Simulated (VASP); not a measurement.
Crystal: ZnSnN2.

```xyz
8
Lattice="3.3900 0.0000 0.0000 0.0000 5.8600 0.0000 0.0000 0.0000 5.5000" Properties=species:S:1:pos:R:3 pbc="T T T"
Zn    0.0000    0.9786    2.7500
Zn    0.0000    4.8814    0.0000
Sn    1.6950    1.9514    0.0000
Sn    1.6950    3.9086    2.7500
N     0.0000    0.9786    4.8125
N     1.6950    1.9514    2.0625
N     1.6950    3.9086    4.8125
N     0.0000    4.8814    2.0625
```

The cell was built by a generator and needn't be a form met in nature.

```yaml
Program: VASP 6.6.1
Task: relaxation of cell and atoms
Functional: PBE
Potentials_or_basis: VASP PAW PBE potentials, release 64 (Zn, Sn_d, N)
Cutoff: 520 eV
k_mesh: 4 × 3 × 3
Occupations: gaussian, width 0.15 eV
Spin: no spin polarisation
```

At the start: pressure 3.4 GPa; volume 13.66 Å³/atom.

Problem. How do energy, volume and symmetry change on relaxing?

Solution. Over 10 steps the energy falls by 5.4 meV/atom and the volume is 13.93 Å³/atom (+2.0 %); space group Pmc2_1 (No. 26, to 0.05 Å).

Step by step:
```
step  energy change (eV)  largest force (eV/Å)  pressure (GPa)  volume (Å³)
   1              0.0000                0.4019            3.38       109.26
   2             -0.0187                0.1484           -3.36       113.88
   3             -0.0374                0.1803           -0.65       111.95
   4             -0.0374                0.1871           -0.39       111.83
   5             -0.0374                0.1821           -0.26       111.88
   6             -0.0418                0.0853           -0.25       111.60
   7             -0.0428                0.0810           -0.01       111.31
   8             -0.0430                0.0806            0.23       111.36
   9             -0.0428                0.0887            0.31       111.45
  10             -0.0429                0.0699           -0.27       111.40
```

Final structure:
```cif
data_structure
_symmetry_space_group_name_H-M 'P 1'
_symmetry_Int_Tables_number 1
_cell_length_a 3.4149
_cell_length_b 5.8841
_cell_length_c 5.5442
_cell_angle_alpha 90.000
_cell_angle_beta 90.000
_cell_angle_gamma 90.000
_cell_volume 111.40
loop_
_atom_site_label
_atom_site_type_symbol
_atom_site_fract_x
_atom_site_fract_y
_atom_site_fract_z
_atom_site_occupancy
Zn1 Zn 0.00000 0.16557 0.49901 1
Zn2 Zn 0.00000 0.83443 0.99901 1
Sn1 Sn 0.50000 0.33090 0.99989 1
Sn2 Sn 0.50000 0.66910 0.49989 1
N1 N 0.00000 0.16322 0.87336 1
N2 N 0.50000 0.33115 0.37774 1
N3 N 0.50000 0.66885 0.87774 1
N4 N 0.00000 0.83678 0.37336 1
```

Caveat: the k mesh is coarse (spacing up to 0.46 Å⁻¹), so the values aren't converged; the relaxation stopped at a loose force limit of 0.08 eV/Å, so its end isn't a converged minimum.

The PBE cell relaxation behind this (8 atoms in its input) needed 94 s of wall time on one MPI rank of Intel Xeon Platinum 8559C (Emerald Rapids). Launch command: `mpirun -np 1 vasp_std > vasp.out`. The host was shared with other jobs, which can slow a run.
